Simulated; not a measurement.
Computed with DFT PBE, scalar-relativistic, plane waves, PAW. All cells share a 420 eV cutoff and Γ-centred k meshes spaced about 0.3 Å⁻¹ or finer (0.25 for metals, 2π included). No spin polarisation in the final relaxations.

All energies are static (0 K, no zero-point motion). All come from trial cells, and lower structures may exist.

Task: Order these relaxed structures of Zr4BeNb3 by energy, lowest first, with the energy over the lowest of them.
A.

Space group R-3m:H (No. 166). a = 6.110 Å, b = 6.110 Å, c = 14.657 Å, α = 90.00°, β = 90.00°, γ = 120.00°
| atom | site | symmetry | x | y | z |
| --- | --- | --- | --- | --- | --- |
| Zr | 3b | -3m | 0.3333 | 0.6667 | 0.1667 |
| Zr | 9d | .2/m | 0.1667 | 0.3333 | 0.8333 |
| Be | 3a | -3m | 0.0000 | 0.0000 | 0.0000 |
| Nb | 9e | .2/m | 0.1667 | 0.3333 | 0.3333 |

B.

Space group Im-3m (No. 229). a = 6.774 Å, b = 6.774 Å, c = 6.774 Å, α = 90.00°, β = 90.00°, γ = 90.00°
```json
{"atom": "Zr", "site": "8c", "symmetry": ".-3m", "x": "0.2500", "y": "0.2500", "z": "0.2500"}
{"atom": "Be", "site": "2a", "symmetry": "m-3m", "x": "0.0000", "y": "0.0000", "z": "0.0000"}
{"atom": "Nb", "site": "6b", "symmetry": "4/mm.m", "x": "0.0000", "y": "0.0000", "z": "0.5000"}
```

C.

Space group P4/mmm (No. 123). a = 3.417 Å, b = 3.417 Å, c = 13.191 Å, α = 90.00°, β = 90.00°, γ = 90.00°
```
atom  site  symmetry       x       y       z
  Zr    2g       4mm  0.0000  0.0000  0.8888
  Zr    2g       4mm  0.0000  0.0000  0.3670
  Be    1c     4/mmm  0.5000  0.5000  0.0000
  Nb    2h       4mm  0.5000  0.5000  0.2389
  Nb    1d     4/mmm  0.5000  0.5000  0.5000
```

Result: C (0 meV/atom), B (58 meV/atom), A (163 meV/atom). Forms: C P4/mmm; B Im-3m; A R-3m. Counting all near atoms (those within 1.25 times the shortest distance at each site; a plus sign parts nearer from farther groups; a slash parts the counts of unlike sites): C has Zr 8+6/9+5, Be 8+6, Nb 14/8+6; B has Zr 8+6, Be 8+6, Nb 8+6; A has Zr 12, Be 12, Nb 12. Even the lowest lies +0.09 eV/atom against the elements.

The P4/mmm cell has imaginary phonons, to 116i cm⁻¹ on its k mesh, which in a cell without a gap can be an artefact. Without a clear test, and held by symmetry: Im-3m and R-3m. Some structure types and database cells were kept out of the candidates from the start, so a known form may be missing.

Run times: 6 of the runs behind this (PBE cell relaxation; inputs of 8 atoms) took 38 s to 2.7 min of wall time each (median 44 s), on one thread of Arm Neoverse V1. Launch command: `dft run input.yaml --threads 1 --pin off --max-ram 2560MiB --backend cpu --events-out ev --progress --plain --runs-dir out`. The hosts were shared, and the program was a development build.
